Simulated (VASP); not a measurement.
# In2SbAs (P1) in VASP: a series of runs, part 2 of 2

VASP 6.6.1. Earlier steps stand in the parts before.

## Step 3: Band structure, PBEsol

This run uses another cell than the first one, of 32.31 Å³/atom, 1.027 times its volume.

INCAR

```
ALGO = Fast ; EDIFF = 1E-6
ENCUT = 520 ; GGA = PS
ISIF = 2 ; ISMEAR = 0
KPAR = 8 ; LASPH = True
LCHARG = False ; LREAL = False
LWAVE = False ; NBANDS = 86
NELM = 100 ; PREC = Accurate
SIGMA = 0.02
```

KPOINTS

```
k-points
0
Gamma
  5 5 4
```

POSCAR

```
In2SbAs
1.0
   -3.1850861800     -6.3701723700     -3.1850861800
   -6.3701723700      3.1850861800      3.1850861800
    0.0000000000      6.3701723700     -6.3701723700
In Sb As
8 4 4
Direct
    0.6250000000      0.4375000000      0.6562500000
    0.1250000000      0.1875000000      0.7812500000
    0.6250000000      0.4375000000      0.1562500000
    0.1250000000      0.1875000000      0.2812500000
    0.6250000000      0.9375000000      0.9062500000
    0.6250000000      0.9375000000      0.4062500000
    0.1250000000      0.6875000000      0.5312500000
    0.1250000000      0.6875000000      0.0312500000
    0.5000000000      0.2500000000      0.8750000000
    0.5000000000      0.2500000000      0.3750000000
    0.0000000000      0.0000000000      0.5000000000
    0.0000000000      0.0000000000      0.0000000000
    0.5000000000      0.7500000000      0.6250000000
    0.0000000000      0.5000000000      0.7500000000
    0.5000000000      0.7500000000      0.1250000000
    0.0000000000      0.5000000000      0.2500000000
```

KPOINTS_OPT

```
path XGY,LGZ,NGM,RG
15
line-mode
reciprocal
 0.0000000000  0.0000000000 -0.5000000000  X
 0.0000000000  0.0000000000  0.0000000000  G

 0.0000000000  0.0000000000  0.0000000000  G
 0.0000000000  0.5000000000  0.0000000000  Y

 0.0000000000  0.5000000000 -0.5000000000  L
 0.0000000000  0.0000000000  0.0000000000  G

 0.0000000000  0.0000000000  0.0000000000  G
 0.5000000000 -0.5000000000  0.0000000000  Z

 0.5000000000 -0.5000000000 -0.5000000000  N
 0.0000000000  0.0000000000  0.0000000000  G

 0.0000000000  0.0000000000  0.0000000000  G
 0.5000000000  0.0000000000  0.0000000000  M

 0.5000000000  0.0000000000 -0.5000000000  R
 0.0000000000  0.0000000000  0.0000000000  G
```

Potentials or basis: VASP PAW PBE potentials, release 64 (In_d, Sb, As).

On the command line:

```
cat potpaw_PBE.64/In_d/POTCAR potpaw_PBE.64/Sb/POTCAR potpaw_PBE.64/As/POTCAR > POTCAR
mpirun -np 8 vasp_std > vasp.out
```

OUTCAR:

```text
EDIFF = 1E-6
   ENCUT = 520
   GGA = PS
   ISIF = 2
   ISMEAR = 0
   LASPH = True
   LREAL = False
   NELM = 100
   PREC = Accurate

 ion  position               nearest neighbor table
   1  0.625  0.438  0.656-  13 2.76  14 2.76  10 2.76   9 2.76
   2  0.125  0.188  0.781-  14 2.76   9 2.76  11 2.76  12 2.76
   3  0.625  0.438  0.156-  15 2.76  16 2.76   9 2.76  10 2.76
   4  0.125  0.188  0.281-  16 2.76  10 2.76  12 2.76  11 2.76
   5  0.625  0.938  0.906-   9 2.76  12 2.76  13 2.76  15 2.76
   6  0.625  0.938  0.406-  10 2.76  11 2.76  15 2.76  13 2.76
[... 8 lines left out ...]
  15  0.500  0.750  0.125-   3 2.76   8 2.76   6 2.76   5 2.76
  16  0.000  0.500  0.250-   4 2.76   3 2.76   7 2.76   8 2.76

  LATTYP: Found a triclinic cell.
 ALAT       =     9.0087841603
 B/A-ratio  =     2.1794494709
 C/A-ratio  =     2.4999999992
 COS(alpha) =     0.0229415743
 COS(beta)  =     0.6000000005
 COS(gamma) =     0.8029550687

  Lattice vectors:

[... 221 lines left out ...]
 val. band max:        4.2114630891   @ k =   0.0000   0.0000   0.0000
 cond. band min:       4.2208820697   @ k =   0.0000   0.0000   0.0000
 fundamental gap:      0.0094189806
 Fermi energy:         4.2195922333

 k-point     1 :       0.0000    0.0000    0.0000
  band No.  band energies     occupation
      1     -10.3042      2.00000
      2     -10.2949      2.00000
      3     -10.2810      2.00000
      4     -10.2470      2.00000
      5     -10.2247      2.00000
      6     -10.2157      2.00000
[... 2077 lines left out ...]
     83       7.4442      0.00000
     84       7.7079      0.00000

 [... further k-points ...]

 [bands above 84 left out]

------------------------ aborting loop because EDIFF is reached ----------------------------------------

  FORCE on cell =-STRESS in cart. coord.  units (eV):
  Direction    XX          YY          ZZ          XY          YZ          ZX
  --------------------------------------------------------------------------------------
  -------------------------------------------------------------------------------------
  Total       -3.4062826     -3.1298214     -3.1493663      0.0342014     -0.0780756      0.0293423
  in kB      -10.5562025     -9.6994385     -9.7600087      0.1059913     -0.2419592      0.0909330
  external PRESSURE =     -10.0052165 kB  Pullay stress =       0.0000000 kB

 VOLUME and BASIS-vectors are now :
 -----------------------------------------------------------------------------
  energy-cutoff  :      520.00
  volume of cell :      516.99
      direct lattice vectors                 reciprocal lattice vectors
    -3.185086180 -6.370172370 -3.185086180    -0.078490812 -0.078490812 -0.078490812
    -6.370172370  3.185086180  3.185086180    -0.117736218  0.039245406  0.039245406
     0.000000000  6.370172370 -6.370172370    -0.019622703  0.058868109 -0.098113515

 POSITION                                       TOTAL-FORCE (eV/Angst)
 -----------------------------------------------------------------------------------
     -4.77763      1.59254     -4.77763        -1.019366      0.003303      0.003745
     -1.59254      4.77763     -4.77763        -0.510586      0.519885      0.520317
     -4.77763     -1.59254     -1.59254        -1.019366      0.003303      0.003745
     -1.59254      1.59254     -1.59254        -0.510586      0.519885      0.520317
     -7.96272      4.77763     -4.77763         1.026958     -0.005265     -0.004934
     -7.96272      1.59254     -1.59254         1.026958     -0.005265     -0.004934
[... 8 lines left out ...]
     -6.37017     -0.00000     -0.00000         0.049635     -0.019212     -0.019678
     -3.18509      3.18509     -0.00000         0.004787     -0.018553     -0.018969
 -----------------------------------------------------------------------------------
    total drift:                                0.000172      0.000054     -0.000651

  FREE ENERGIE OF THE ION-ELECTRON SYSTEM (eV)
  ---------------------------------------------------
  free  energy   TOTEN  =       -63.9440640571 eV

  energy  without entropy=      -63.9437815676  energy(sigma->0) =      -63.94392281
```

OSZICAR:

```text
N       E                     dE             d eps       ncg     rms          rms(c)
DAV:   1     0.145410587990E+04    0.14541E+04   -0.60434E+04  8772   0.176E+03
DAV:   2     0.158596005013E+03   -0.12955E+04   -0.12645E+04  8780   0.466E+02
[... 44 lines left out ...]
       N       E                     dE             ncg
DAV:   1     0.705415380136E+05    0.93469E+03      516
DAV:   2     0.666577182034E+05   -0.38838E+04      516
DAV:   3     0.660351122809E+05   -0.62261E+03      582
DAV:   4     0.659850555133E+05   -0.50057E+02      624
DAV:   5     0.659830987279E+05   -0.19568E+01      624
DAV:   6     0.659829692015E+05   -0.12953E+00      824
DAV:   7     0.659829667334E+05   -0.24682E-02      776
DAV:   8     0.659829666139E+05   -0.11944E-03      800
DAV:   9     0.659829666092E+05   -0.47368E-05      624
DAV:  10     0.659829666090E+05   -0.21564E-06      384
```

stdout:

```text
POSCAR found type information on POSCAR InSbAs
 POSCAR found :  3 types and      16 ions
 scaLAPACK will be used
 -----------------------------------------------------------------------------
|                                                                             |
|           W    W    AA    RRRRR   N    N  II  N    N   GGGG   !!!           |
|           W    W   A  A   R    R  NN   N  II  NN   N  G    G  !!!           |
|           W    W  A    A  R    R  N N  N  II  N N  N  G       !!!           |
[... 23 lines left out ...]
 POSCAR, INCAR and KPOINTS ok, starting setup
 FFT: planning ... GRIDC
 FFT: planning ... GRID_SOFT
 FFT: planning ... GRID
 WAVECAR not read
 entering main loop
 Start KPOINTS_OPT (optional k-point list driver)
k-point batch [1-51\105]
k-point batch [52-102\105]
k-point batch [103-105\105]
```

Run time: 13 min. Hardware: 8 MPI ranks of AMD EPYC 9R45 (Zen 5), shared host; peak memory 2.5 GiB.

What came out:

```yaml
Free_energy: -63.9441 eV
Pressure: -1.0 GPa
Largest_force: 1.027 eV/Å
Band_gap_along_the_path: none (metal or under the smearing width)
```

Forces in eV/Å, atoms in the order of the input:
```
In  -1.019  0.003  0.004
In  -0.511  0.520  0.520
In  -1.019  0.003  0.004
In  -0.511  0.520  0.520
In   1.027 -0.005 -0.005
In   1.027 -0.005 -0.005
In   0.516 -0.529 -0.528
In   0.516 -0.529 -0.528
Sb  -0.067  0.025  0.024
Sb  -0.067  0.025  0.024
Sb   0.000  0.024  0.023
Sb   0.000  0.024  0.023
As   0.050 -0.019 -0.020
As   0.005 -0.019 -0.019
As   0.050 -0.019 -0.020
As   0.005 -0.019 -0.019
```

Stress tensor (GPa, compression positive):
```
-1.06  0.01  0.01
 0.01 -0.97 -0.02
 0.01 -0.02 -0.98
```

Levels at the corners of the path, in eV from the Fermi level:
| point | band 70 | band 71 | band 72 | band 73 | band 74 | band 75 |
| --- | --- | --- | --- | --- | --- | --- |
| X | -1.00 | -0.45 | -0.45 | 1.53 | 1.53 | 2.14 |
| Γ | -0.53 | -0.01 | -0.01 | 0.00 | 0.53 | 1.92 |
| Γ | -0.53 | -0.01 | -0.01 | 0.00 | 0.53 | 1.92 |
| Y | -0.93 | -0.91 | -0.86 | 0.52 | 1.33 | 1.58 |
| L | -0.81 | -0.71 | -0.71 | 1.46 | 1.46 | 2.00 |
| Γ | -0.53 | -0.01 | -0.01 | 0.00 | 0.53 | 1.92 |
| Γ | -0.53 | -0.01 | -0.01 | 0.00 | 0.53 | 1.92 |
| Z | -0.93 | -0.64 | -0.53 | 0.52 | 1.33 | 1.47 |
| N | -1.39 | -1.22 | -1.22 | 1.89 | 1.89 | 1.94 |
| Γ | -0.53 | -0.01 | -0.01 | 0.00 | 0.53 | 1.92 |
| Γ | -0.53 | -0.01 | -0.01 | 0.00 | 0.53 | 1.92 |
| M | -0.55 | -0.55 | -0.53 | 0.35 | 0.79 | 1.09 |
| R | -1.21 | -0.93 | -0.93 | 1.89 | 1.89 | 1.93 |
| Γ | -0.53 | -0.01 | -0.01 | 0.00 | 0.53 | 1.92 |

Caveat: the PAW data sets were made with another functional, which shifts forces and pressure a little; spin-orbit coupling is left out, which moves the levels of the heavy elements.
